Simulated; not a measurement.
**Reading a calculation: CaS (CsCl-type structure)**

Method: PBE, scalar-relativistic; no spin polarisation; PAW, 420 eV, 10×10×10 k-mesh, Gaussian smearing of 0.05 eV. The datasets are the program's generated set soft_2.

This is a trial structure; measured cells of the compound in the Crystallography Open Database are in space group Fm-3m (rock salt).

The relaxed structure (symmetry read at 0.01 Å). The structure is cubic, space group Pm-3m (No. 221). The conventional cell has a = 3.489 Å, b = 3.489 Å, c = 3.489 Å, α = 90.00°, β = 90.00°, γ = 90.00°. Ca (site symmetry m-3m) has 8 S at 3.02 Å as nearest neighbours. S (site symmetry m-3m) is surrounded by 8 Ca at 3.02 Å. (Neighbours are counted to 15 % beyond the shortest distance.)

**Question.** Should it be a metal or an insulator?

**Answer.** Formal charges Ca²⁺, S²⁻ balance and leave closed shells on every ion, so a band insulator is expected, and the gap is 1.35 eV.

**Question.** What fixes the bond lengths?

**Answer.** Shannon's ionic radii give a check on the bond lengths: Ca²⁺ with 8 neighbours 1.12 Å + S²⁻ 1.84 Å (six-fold value) = 2.96 Å against a computed mean of 3.02 Å. Sums and bonds agree within 3 %, so ion sizes set the bond lengths.

**Question.** How ionic is it?

**Answer.** Bader charges against formal ones: Ca +1.45 (+2), S −1.45 (−2). The cations give up 73 % of the formal charge; Bader charges stay under formal ones because the anions' density reaches into the cations' basins.

**Question.** How stiff is it, in energy terms?

**Answer.** B0·V0 = 59.7 GPa × 21.22 Å³ = 7.91 eV/atom sets the scale: near the minimum ΔE ≈ ½ B0 V0 x², with x = V/V0 − 1, and a pressure of 0.6 GPa squeezes the volume by about 1 %. At the ends of the curve: x = −5.4 % predicts 11.5 meV/atom and the run gives 12.6; x = +10.1 % predicts 40.6 meV/atom and the run gives 34.4. Compression costs more and expansion less than the parabola says, since the crystal stiffens as it shrinks; B0′ measures that.

All results together:

| Item | Value |
| --- | --- |
| Volume | 21.24 Å³/atom |
| Band gap | 1.35 eV |
| Smallest direct gap | 1.35 eV |
| Bader charges | Ca 1.45; S -1.45 e |
| Formation energy from the elements (0 K, uncorrected) | -1.80 eV/atom |
| Bulk modulus (Birch–Murnaghan) | 60 GPa |
| Pressure derivative B0′ | 4.1 |
| Elastically stable | no (eigenvalue of -2.6 GPa) |

Kohn–Sham gaps of semilocal functionals lie under measured ones, often by a third or more.

Wall times with 2 atoms in the input, where recorded: PBE single point (8 runs), 0.87 to 6.4 s each; PBE elastic-constant run, 9.5 s. They ran on 2 threads of Arm Neoverse V1. Launch command: `dft run input.yaml --threads 2 --pin off --max-ram 2662MiB --backend cpu --events-out ev --progress --plain --runs-dir out`. This isn't a like-for-like benchmark. The hosts were shared, and the program was a development build.
